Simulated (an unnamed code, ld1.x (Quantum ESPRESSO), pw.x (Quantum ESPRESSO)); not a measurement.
## scandium: does the TM potential hold in the solid?

scandium (Sc), norm-conserving Troullier–Martins (Kleinman–Bylander form), made with ld1.x (Quantum ESPRESSO) 7.5 (PBE, scalar-relativistic). Core [Ar], reference 3d1.5 4s1.5 4p0. Waves: 4s (bound): rc 2.90 bohr; 3d (bound): rc 2.25 bohr; 4p (bound, empty): rc 4.20 bohr. Local part: the p channel. Core correction: Bessel-smoothed model core inside 1.60 bohr.

Crystal test: bcc Sc in pw.x 7.5, no spin, 13³ k-points, Fermi–Dirac smearing 0.01 Ry, cutoffs 60/240 Ry. The reference is all-electron LAPW (unnamed code) with the same functional, mesh and smearing; V0 and B0 come from Birch–Murnaghan fits to the pressures at five volumes. Errors are pseudo minus all-electron; Δ is the rms difference of the E(V) curves that follow from these fits, minima aligned, over ±6 % about the mean V0. Mesh and smearing are coarse, so the numbers serve the comparison and aren't converged zero-temperature values; the lattice is a test structure that the element need not adopt.

| V (Å³/atom) | P all-electron (GPa) | P pseudo (GPa) |
| --- | --- | --- |
| 23.762 | 2.92 | 6.67 |
| 24.388 | 1.38 | 4.74 |
| 25.013 | 0.01 | 3.00 |
| 25.638 | -1.23 | 1.46 |
| 26.264 | -2.35 | 0.08 |

All-electron: a0 = 3.685 Å (V0 = 25.02 Å³/atom), B0 = 52.2 GPa.

Pseudopotential: mean pressure error (GPa): +3.04. The pressure does not cross zero within the volumes sampled, so no fit is given. The largest radius (4.20 bohr) exceeds half the bond length (3.01 bohr), so the spheres overlap, which is one possible source of error among others. This is a poor potential for the solid. Atomic configuration tests: 1 of 7 tests not solved or not reliable. The logarithmic derivative shows an extra or strongly shifted pseudo pole above the reference energy (s near 0.40 Ry).

Q: At the middle volume, how do free energy and pressure move when the wave cutoff is lowered (ecutrho kept at four times it)?

A:

```
cutoff (Ry)  shift of F (meV/atom)  shift of P (GPa)
         27                +1217.7            -23.29
         36                 +150.0             -5.75
         48                   +2.6             -0.23
```

The run at the middle volume (84 k-points, 8 iterations) took about 8.9 s on one core of a shared host (Neoverse-V1, 32 threads, 247 GiB, load 13).
